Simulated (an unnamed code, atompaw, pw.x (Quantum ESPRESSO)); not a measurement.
**Equation-of-state test of one PAW (atompaw) potential (hydrogen (H))**

- Element: hydrogen (H)
- Generator: atompaw 4.2.0.5
- Type: PAW
- Functional: PBE
- Relativity: scalar-relativistic
- Frozen core: none
- Valence charge: 1
- Reference configuration: 1s1
- Partial waves: 1s (bound): rc 1.25 bohr; 1s channel at 0.15 Ry: rc 1.25 bohr; 2p channel at 0.4 Ry: rc 1.25 bohr; 2p channel at 1.4 Ry: rc 1.25 bohr
- Local potential: bessel scheme, radius 1.00 bohr
- Core correction: none
- Augmentation charge: gaussian compensation charge, radius 1.05 bohr; PAW radius 1.25 bohr; waves and projectors: custom rrkj vanderbiltortho

Crystal test: bcc H in pw.x 7.5, no spin, 18³ k-points, Fermi–Dirac smearing 0.01 Ry, cutoffs 40/400 Ry. The lattice is a test structure that the element need not adopt, and mesh and smearing are coarse.

pw.x input:

```
&control
  calculation='scf', prefix='x', pseudo_dir='./', outdir='./tmp', tstress=.true., disk_io='none'
/
&system
  ibrav=0, nat=1, ntyp=1, ecutwfc=40, ecutrho=400, nbnd=7,
  occupations='smearing', smearing='fd', degauss=0.01
/
&electrons
  conv_thr=1e-09, mixing_beta=0.4, electron_maxstep=70
/
ATOMIC_SPECIES
H 1.0 H.UPF
CELL_PARAMETERS angstrom
  -0.91187954 0.91187954 0.91187954
  0.91187954 -0.91187954 0.91187954
  0.91187954 0.91187954 -0.91187954
ATOMIC_POSITIONS crystal
H 0.0000 0.0000 0.0000
K_POINTS automatic
18 18 18 0 0 0
```

```bash
pw.x < H.scf.in > H.scf.out
```

Q: How does the run end?

A: It converges; the pressure is -2.10 GPa against -2.27 GPa from all-electron LAPW.  The log shows:

```
Message from routine setup:
     using ibrav=0 with symmetry is DISCOURAGED, use correct ibrav instead
     lattice parameter (alat)  =       2.9847  a.u.
     unit-cell volume          =      20.4677 (a.u.)^3
     number of electrons       =         1.00
     number of Kohn-Sham states=            7
     kinetic-energy cutoff     =      40.0000  Ry
     charge density cutoff     =     400.0000  Ry
     scf convergence threshold =      1.0E-09
     Exchange-correlation= SLA PW PBX PBC
     number of k points=   195  Fermi-Dirac smearing, width (Ry)=  0.0100
     iteration #  1     ecut=    40.00 Ry     beta= 0.40
     total energy              =      -1.07519202 Ry
     estimated scf accuracy    <       0.00000146 Ry
     iteration #  2     ecut=    40.00 Ry     beta= 0.40
     total energy              =      -1.07517924 Ry
     estimated scf accuracy    <       0.00000056 Ry
     iteration #  3     ecut=    40.00 Ry     beta= 0.40
     the Fermi energy is     3.5870 ev
!    total energy              =      -1.07517923 Ry
     estimated scf accuracy    <          3.0E-10 Ry
     smearing contrib. (-TS)   =      -0.00045117 Ry
     convergence has been achieved in   3 iterations
          total   stress  (Ry/bohr**3)                   (kbar)     P=      -20.98
     Message from routine punch:
     Nothing written, as per user request (disk_io='none')
```

Timing: one of the runs behind this, made with atompaw, took 0.3 s (wall time) on one thread of Intel Xeon Platinum 8559C. Command: `atompaw < H.input > H.log`. The host was shared, so the time is rough.
